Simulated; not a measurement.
The elements of this relaxed trial sheet are hidden behind letters. Only a and b repeat, and vacuum parts the sheet from its images along c.

```
lattice vectors (Å)
   2.9456    0.0000    0.0000
   0.0000    2.9456    0.0000
   0.0000    0.0000   32.1679
fractional positions
X 0.0000 0.0000 0.2953
Z 0.0000 0.0000 0.3485
Z 0.0000 0.0000 0.2421
```

Theory: DFT PBE, scalar-relativistic, plane waves, PAW. Plane waves to 420 eV, a 16×16×1 mesh through Γ for the 3-atom cell and 0.10 eV Gaussian smearing; no spin polarisation.

```
Layer group                                : p4/mmm (No. 61)
In-plane cell                              : a = 2.946 Å, b = 2.946 Å, γ = 90.0°
Area per atom                              : 2.89 Å²
Thickness between the outermost nuclei     : 3.42 Å
Formation energy                           : −0.10 eV/atom
Gap on the 16×16×1 mesh of the 3-atom cell : 0 eV (a metal)
```

Energies are uncorrected and count from the elements' standard states at the same level.

Task: X is a d-block element of period 6 and Z is a p-block element of period 2. Which elements are they?

Result: X = Ir, Z = O, so the formula is IrO2. Ir at height 1.71 Å has 2 O at 1.71 Å; O at height 3.42 Å has 1 Ir at 1.71 Å. Other elements may fit the hints; this set was computed.

These runs have no spin–orbit coupling, which can matter for Ir. An odd number of electrons in the primitive cell allows no gap without spin; a larger cell or a magnetic state could open one. A structure relaxed within its symmetry needn't be a true minimum.

Wall time of the runs with 3 atoms in the input, where recorded: PBE single point, 17 s; PBE cell relaxation (2 runs), 58 to 96 s each. They ran on one thread of Arm Neoverse V2. Launch command: `dft run input.yaml --threads 1 --pin off --max-ram 2048MiB --backend cpu --events-out ev --progress --plain --runs-dir out`. This isn't a like-for-like benchmark. The hosts were shared, and the program was a development build.
